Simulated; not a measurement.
Geometry optimisation: input, command and trajectory.

```yaml
crystal:
  lattice:
    - [3.9263921237, 0.0, 0.0]
    - [-1.9631960618, 3.4003553243, 0.0]
    - [0.0, 0.0, 3.0997835672]
  atoms:
    - { symbol: Os, position: [0.3333333333, 0.6666666667, 0.5] }
    - { symbol: Os, position: [0.6666666667, 0.3333333333, 0.5] }
    - { symbol: W, position: [0.0, 0.0, 0.0] }
basis:
  ecutwfc: 420
kpoints:
  mp_grid: { grid: [6, 6, 6] }
hamiltonian:
  xc: pbe
scf:
  occupations: { method: gaussian, width: 0.1 }
  lower_state_search: "off"
output:
  forces: true
  stress: true
  eigenvalues: true
relax:
  adjacent_minimum: "off"
  f_tol: 0.04
  max_steps: 70
  cell: { stress_tol: 0.4 }
```

```bash
dft run input.yaml --threads 1 --pin off --max-ram 2560MiB --backend cpu --events-out ev --progress --plain --runs-dir out
```

Level of theory: DFT PBE, scalar-relativistic, plane waves, PAW.

Of 8 frames 7 are shown, positions in Å and forces in eV/Å; the SCF threshold varies from step to step. Steps run on the plane waves of an earlier cell, with a Pulay correction in the pressure. The basis is chosen afresh for the last frame, the zero of the energies, and at times for earlier ones too; energy and pressure step there, also at an unchanged geometry. Here that happened at step 6 (-3 meV/atom, 0.4 GPa); the frames before carry an error of that size.

```xyz
3
Lattice="3.9264 0.0000 0.0000 -1.9632 3.4004 0.0000 0.0000 0.0000 3.0998" Properties=species:S:1:pos:R:3:forces:R:3 pbc="T T T" step=1 free_energy_over_end_meV_per_atom=960.38 pressure_GPa=73.91
Os    0.0000    2.2669    1.5499    0.0000    0.0000    0.0000
Os    1.9632    1.1335    1.5499    0.0000    0.0000    0.0000
W     0.0000    0.0000    0.0000    0.0000    0.0000    0.0000
3
Lattice="4.1178 0.0000 0.0000 -2.0589 3.5661 0.0000 0.0000 0.0000 3.1089" Properties=species:S:1:pos:R:3:forces:R:3 pbc="T T T" step=2 free_energy_over_end_meV_per_atom=378.98 pressure_GPa=17.03
Os    0.0000    2.3774    1.5544    0.0000    0.0000    0.0000
Os    2.0589    1.1887    1.5544    0.0000    0.0000    0.0000
W     0.0000    0.0000    0.0000    0.0000    0.0000    0.0000
3
Lattice="4.2351 0.0000 0.0000 -2.1176 3.6677 0.0000 0.0000 0.0000 2.9575" Properties=species:S:1:pos:R:3:forces:R:3 pbc="T T T" step=3 free_energy_over_end_meV_per_atom=120.58 pressure_GPa=4.23
Os    0.0000    2.4451    1.4787    0.0000    0.0000    0.0000
Os    2.1176    1.2226    1.4787    0.0000    0.0000    0.0000
W     0.0000    0.0000    0.0000    0.0000    0.0000    0.0000
3
Lattice="4.3163 0.0000 0.0000 -2.1581 3.7380 0.0000 0.0000 0.0000 2.8076" Properties=species:S:1:pos:R:3:forces:R:3 pbc="T T T" step=4 free_energy_over_end_meV_per_atom=12.42 pressure_GPa=3.01
Os    0.0000    2.4920    1.4038    0.0000    0.0000    0.0000
Os    2.1581    1.2460    1.4038    0.0000    0.0000    0.0000
W     0.0000    0.0000    0.0000    0.0000    0.0000    0.0000
3
Lattice="4.3560 0.0000 0.0000 -2.1780 3.7724 0.0000 0.0000 0.0000 2.7691" Properties=species:S:1:pos:R:3:forces:R:3 pbc="T T T" step=5 free_energy_over_end_meV_per_atom=2.69 pressure_GPa=0.06
Os    0.0000    2.5150    1.3845    0.0000    0.0000    0.0000
Os    2.1780    1.2575    1.3845    0.0000    0.0000    0.0000
W     0.0000    0.0000    0.0000    0.0000    0.0000    0.0000
3
Lattice="4.3560 0.0000 0.0000 -2.1780 3.7724 0.0000 0.0000 0.0000 2.7691" Properties=species:S:1:pos:R:3:forces:R:3 pbc="T T T" step=6 free_energy_over_end_meV_per_atom=0.07 pressure_GPa=0.42
Os    0.0000    2.5150    1.3845    0.0000    0.0000    0.0000
Os    2.1780    1.2575    1.3845    0.0000    0.0000    0.0000
W     0.0000    0.0000    0.0000    0.0000    0.0000    0.0000
3
Lattice="4.3601 0.0000 0.0000 -2.1800 3.7760 0.0000 0.0000 0.0000 2.7666" Properties=species:S:1:pos:R:3:forces:R:3 pbc="T T T" step=8 free_energy_over_end_meV_per_atom=0.00 pressure_GPa=0.01
Os    0.0000    2.5173    1.3833    0.0000    0.0000    0.0000
Os    2.1800    1.2587    1.3833    0.0000    0.0000    0.0000
W     0.0000    0.0000    0.0000    0.0000    0.0000    0.0000
```

The start puts this composition into another compound's structure type, which needn't suit it. At the end the space group is P6/mmm (tolerance 0.05 Å).

Time: 17 s on 1 thread of Arm Neoverse V1, on a shared host, peak memory 0.34 GiB.

The k mesh is coarse. Spin–orbit coupling is left out, which can shift energies with elements as heavy as these.